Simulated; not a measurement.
Trial structures of Si₂Sn₅: starts and ends

Method: DFT PBE, scalar-relativistic, plane waves, PAW. All cells share a 420 eV cutoff and Γ-centred k meshes spaced about 0.3 Å⁻¹ or finer (0.25 for metals, 2π included). No spin polarisation in the final relaxations.

Each guess was relaxed in cell and atoms at zero pressure, within the symmetry of its start. All energies are static (0 K, no zero-point motion). Coordination counts Sn atoms around Si (those within 1.25 times the shortest such distance or 1.15 times the sum of covalent radii; a plus sign parts nearer from farther groups; the shortest distance is added where it exceeds 1.18 times the sum of covalent radii; a slash parts the counts of unlike sites).

| guess | made from | start group | V start (Å³/atom) | end group | V end (Å³/atom) | coordination at the end | gap on mesh (eV) | E over the lowest end (meV/atom) |
| --- | --- | --- | --- | --- | --- | --- | --- | --- |
| 1 | random cell | R-3m | 29.6 | R-3m | 25.7 | Si 2+6/12 from 3.3 Å | 0 | 102 |
| 2 | random cell | P4mm | 26.4 | ? | ? | ? | ? | ? |
| 3 | random cell | P6/mmm | 24.0 | P6/mmm | 28.6 | Si 2 | 0 | 113 |
| 4 | random cell | I4/mmm | 29.0 | I4/mmm | 25.1 | Si 4 | 0 | 0 |
| 5 | random cell | P4mm | 23.9 | P4mm | 26.8 | Si 3 | 0 | 39 |
| 6 | random cell | P4mm | 28.6 | P4mm | 30.8 | Si 5/8 | 0 | 104 |

Guess 2 as it starts:

```yaml
crystal:
  lattice:
    - [4.85771, 0.00000, 0.00000]
    - [0.00000, 4.85771, 0.00000]
    - [0.00000, 0.00000, 7.82494]
  atoms:
    - { symbol: Si, position: [0.00000, 0.00000, 0.02645] }
    - { symbol: Si, position: [0.50000, 0.50000, 0.73317] }
    - { symbol: Sn, position: [0.50000, 0.00000, 0.21838] }
    - { symbol: Sn, position: [0.00000, 0.50000, 0.21838] }
    - { symbol: Sn, position: [0.50000, 0.00000, 0.79469] }
    - { symbol: Sn, position: [0.00000, 0.50000, 0.79469] }
    - { symbol: Sn, position: [0.00000, 0.00000, 0.27339] }
```

Problem. Fill in the missing row: what does this guess relax into, and where does it rank?

Solution. It ends in space group P4mm (No. 99), with a = 4.620 Å, c = 8.492 Å, 25.9 Å³/atom and no gap. It lies 20 meV/atom over the lowest end, above guess 4 and below guess 5. Counting Sn atoms around Si, this end has Si 4+4 from 3.0 Å/8 and the lowest (guess 4) has Si 4.

```cif
data_structure
_symmetry_space_group_name_H-M 'P4mm'
_symmetry_Int_Tables_number 99
_cell_length_a 4.6205
_cell_length_b 4.6205
_cell_length_c 8.4921
_cell_angle_alpha 90.000
_cell_angle_beta 90.000
_cell_angle_gamma 90.000
_cell_volume 181.30
loop_
_atom_site_label
_atom_site_type_symbol
_atom_site_symmetry_multiplicity
_atom_site_Wyckoff_symbol
_atom_site_fract_x
_atom_site_fract_y
_atom_site_fract_z
_atom_site_occupancy
Si1 Si 1 a 0.00000 0.00000 0.99177 1
Si2 Si 1 b 0.50000 0.50000 0.56697 1
Sn1 Sn 2 c 0.50000 0.00000 0.21844 1
Sn2 Sn 2 c 0.50000 0.00000 0.78740 1
Sn3 Sn 1 a 0.00000 0.00000 0.48872 1
```

Formation energies are uncorrected and refer to the elements' standard structures at the same level. The references include grey tin.

Problem. Is the lowest end bound against the elements?

Solution. No: its formation energy is +0.29 eV/atom. It can't be a ground state, since the elements alone are lower.

The k mesh leaves some 4 meV/atom of noise in the energy of each metallic cell. Cells relaxed within their symmetry can be saddle points. A lower structure may well exist outside this small set. Some types were kept out of the candidates beforehand, so the set may lack a known form.

None of these ends offers a route to a Si-Sn compound: even the best lies +0.29 eV/atom above the elements, in line with the known absence of stable intermediate phases in this system. Silicon and tin have the same valence and similar electronegativities, so mixing brings little ionic gain to offset their size mismatch. Much of the penalty probably comes from giving up the tetrahedral sp³ networks of silicon and grey tin for metallic packings, rather than from Si-Sn contacts as such.

Compactness goes only partly with low energy. The three lowest ends become less dense as they rise, but guess 1, at 25.7 Å³/atom, breaks the pattern at 102 meV/atom. Nor does the Si-Sn count set the order: guess 2 has eightfold surroundings with long, weak contacts, yet lies below the threefold guess 5. Since Si-Si and Sn-Sn contacts are left out of that count, it can't show how well each atom's bonding needs are met.

Timing: 12 of the runs behind this (PBE cell relaxation; inputs of 7 atoms) needed 32 s to 4.4 min of wall time each (median 2.2 min), on one thread of Intel Xeon Platinum 8259CL (Skylake/Cascade Lake). Launch command: `dft run input.yaml --threads 1 --pin off --max-ram 2560MiB --backend cpu --events-out ev --progress --plain --runs-dir out`. The hosts were shared with other jobs. The program was a development build.
